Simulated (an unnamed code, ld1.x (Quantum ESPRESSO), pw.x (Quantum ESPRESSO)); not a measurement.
## iridium: does the TM potential hold in the solid?

```json
{
  "Element": "Ir (Z = 77)",
  "Generator": "ld1.x (Quantum ESPRESSO) 7.5",
  "Type": "norm-conserving Troullier–Martins (Kleinman–Bylander form)",
  "Functional": "PBE",
  "Relativity": "scalar-relativistic",
  "Frozen core": "[Xe] 4f14",
  "Valence charge": "9",
  "Reference configuration": "5d7 6s0.5 6p0 (charge +1.5)",
  "Partial waves": "6s (bound): rc 1.90 bohr; 6p (bound, empty): rc 3.20 bohr; 5d (bound): rc 1.25 bohr",
  "Local potential": "all-electron potential smoothed inside 1.46 bohr (lloc = -1)",
  "Core correction": "a·sin(br)/r model core, default radius (core density twice the valence density)"
}
```

Crystal test: sc Ir in pw.x 7.5, no spin, 13³ k-points, Fermi–Dirac smearing 0.01 Ry, cutoffs 85/340 Ry. The reference is all-electron LAPW (unnamed code) with the same functional, mesh and smearing; V0 and B0 come from Birch–Murnaghan fits to the pressures at five volumes. Errors are pseudo minus all-electron; Δ is the rms difference of the E(V) curves that follow from these fits, minima aligned, over ±6 % about the mean V0. Mesh and smearing are coarse, so the numbers serve the comparison and aren't converged zero-temperature values; the lattice is a test structure that the element need not adopt.

All-electron: a0 = 2.573 Å (V0 = 17.04 Å³/atom), B0 = 242.7 GPa.

Question: How far does the potential miss the all-electron equation of state?

Answer: mean pressure error (GPa): +25.62. The pressure does not cross zero within the volumes sampled, so no fit is given. The largest radius (3.20 bohr) exceeds half the bond length (2.43 bohr), so the spheres overlap, which is one possible source of error among others. This is a poor potential for the solid. Note: ghost states, extra bound levels that the all-electron valence spectrum of the same l lacks: s at -129.4 eV, p at -63.2 eV. A true bound ghost makes a file unfit for plane-wave use. Atomic configuration tests: 1 of 7 tests not solved or not reliable.

```tsv
V (Å³/atom)	P all-electron (GPa)	P pseudo (GPa)
16.105	15.75	40.42
16.529	7.96	33.36
16.953	1.24	27.09
17.377	-4.54	21.54
17.801	-9.51	16.56
```

Question: At the middle volume, how do free energy and pressure move when the wave cutoff is lowered (ecutrho kept at four times it)?

Answer:

```csv
cutoff (Ry),shift of F (meV/atom),shift of P (GPa)
38,+1661.9,-62.23
51,+259.6,-10.18
68,+14.8,-1.11
```

The run at the middle volume (84 k-points, 27 iterations) took about 37 s on one core of a shared host (Neoverse-V2, 96 threads, 742 GiB, load 54).
